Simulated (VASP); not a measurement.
Set up this calculation in VASP 6.6.1, as the native input.

* Task: single point
* Functional: PBE
* Dispersion: D3(BJ)
* Potentials or basis: VASP PAW PBE potentials, release 64 (Cd, Te)
* Cutoff: 520 eV
* k mesh: 18 × 18 × 1
* Occupations: gaussian, width 0.1 eV
* Spin: no spin polarisation
* Dipole correction: yes
* Further INCAR settings: ALGO = Fast; EDIFF = 1e-07; NBANDS = 16

The structure of CdTe lies in POSCAR:

```
CdTe
1.0
    3.0256845096      0.0000000000      0.0000000000
    0.0000000000      3.0256845096      0.0000000000
    0.0000000000      0.0000000000     31.5700002400
Cd Te
1 1
Direct
    0.0000000000      0.0000000000      0.2373700514
    0.0000000000      0.0000000000      0.3327914901
```

The cell was built by a generator and needn't be a form met in nature.

These files were run (other wordings do the same):

INCAR

```
SYSTEM = CdTe
PREC     = Accurate       ! precision mode
ENCUT    = 520            ! plane-wave cutoff, eV
EDIFF    = 1E-7           ! SCF threshold, eV
ISMEAR   = 0              ! smearing method
SIGMA    = 0.1            ! smearing width, eV
LREAL    = .False.        ! projectors in reciprocal space
LASPH    = .True.         ! aspherical terms in the spheres
NELM     = 100            ! most SCF steps
ALGO     = Fast           ! electronic algorithm
ISIF     = 2              ! what is computed and relaxed
LWAVE    = .False.        ! write WAVECAR
LCHARG   = .False.        ! write CHGCAR
LDIPOL   = .True.       
IDIPOL   = 3            
DIPOL    = 0.5 0.5 0.285
GGA      = PE             ! functional
IVDW     = 12             ! dispersion correction
NBANDS   = 16             ! bands
```

KPOINTS

```
Automatic mesh
0
Gamma
  18 18 1
  0 0 0
```

Potentials or basis: VASP PAW PBE potentials, release 64 (Cd, Te).

Launch:

```sh
$ cat potpaw_PBE.64/Cd/POTCAR potpaw_PBE.64/Te/POTCAR > POTCAR
$ mpirun -np 1 vasp_std > vasp.out
```

It gave:

- Largest force: 0.012 eV/Å
- Band gap on the k mesh: none (metal or under the smearing width)
- Dispersion energy per atom: -0.279 eV

It took 3.6 min on 1 thread of Intel(R) Xeon(R) Platinum 8488C (Sapphire Rapids), with other jobs on the host, peak memory 0.56 GiB.
